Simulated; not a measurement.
# PtTe2: the cell at several levels of theory

The task here is to estimate one member of a computed series from the others.

Code: an electronic-structure code. PAW datasets, plane waves, zero pressure. Simulation only: spin-unpolarised, and no claim that this is the phase found in nature.

### The structure to begin with

The sheet's in-plane cell has a = 4.139 Å, b = 4.139 Å (γ = 120.0°), and its outermost atoms lie 3.36 Å apart along the normal. Near Pt stand 6 Te at 2.92 Å; near Te stand 3 Pt at 2.92 Å.

Structure file:

```xyz
3
Lattice="4.1385 0.0000 0.0000 -2.0693 3.5841 0.0000 0.0000 0.0000 18.0000" Properties=species:S:1:pos:R:3 pbc="T T F"
Pt    0.0000    0.0000    9.0000
Te    0.0000    2.3894   10.6816
Te    2.0693    1.1947    7.3184
```
Two periodic directions, a and b.

The first run:

input.yaml

```yaml
crystal:
  lattice:
    - [4.13854172, 0.0, 0.0]
    - [-2.06927086, 3.5840822641, 0.0]
    - [0.0, 0.0, 18.0]
  atoms:
    - { symbol: Pt, position: [0.0, 0.0, 0.5] }
    - { symbol: Te, position: [0.3333333333, 0.6666666667, 0.5934248268] }
    - { symbol: Te, position: [0.6666666667, 0.3333333333, 0.4065751732] }
  periodic: [true, true, false]
kpoints:
  mp_grid: { grid: [6, 6, 1] }
hamiltonian:
  xc: pbe
scf:
  occupations: { method: fermi_dirac, width: 0.02 }
relax:
  f_tol: 0.005
  cell: {}
output:
  write_density: true
  write_potential: true
  elf: true
  volumetric_format: npy
```

Steps of the session up to this table: Relaxation with PBE; r2SCAN: cell and atoms; Relaxation with PBEsol; Relaxing with LDA; Relaxing with HSE06.

One table of the session follows, with a row left open; its other results are not shown here.

| level | a (Å) | area (Å²/atom) |
| --- | --- | --- |
| PBE | 4.027 | 4.681 |
| r2SCAN | 3.983 | 4.581 |
| PBEsol | ? | ? |
| LDA | 3.941 | 4.484 |
| HSE06 | 3.971 | 4.552 |

Estimate the missing values for PBEsol.

**Answer.** a (Å): 3.972; area (Å²/atom): 4.555. In the column «a (Å)» it lies between HSE06 (3.971) and r2SCAN (3.983).

LDA gives the smallest cell and PBE the largest; they differ by 4.4 % in area, a mean of 2.2 % in length.

Limits of these values: Warnings in the runs' records: band table not solved further, slab cell height set.

Wall-clock times with 3 atoms in the input: PBE relaxation, 19 s; r2SCAN relaxation, 20 s; PBEsol relaxation, 22 s; LDA relaxation, 22 s; HSE06 relaxation, 2.3 min. They ran on one NVIDIA H100 GPU, with 2 threads of AMD EPYC 7R13 (Zen 3). This isn't a like-for-like benchmark. The hosts were shared, so the times are rough. The program was a development build.
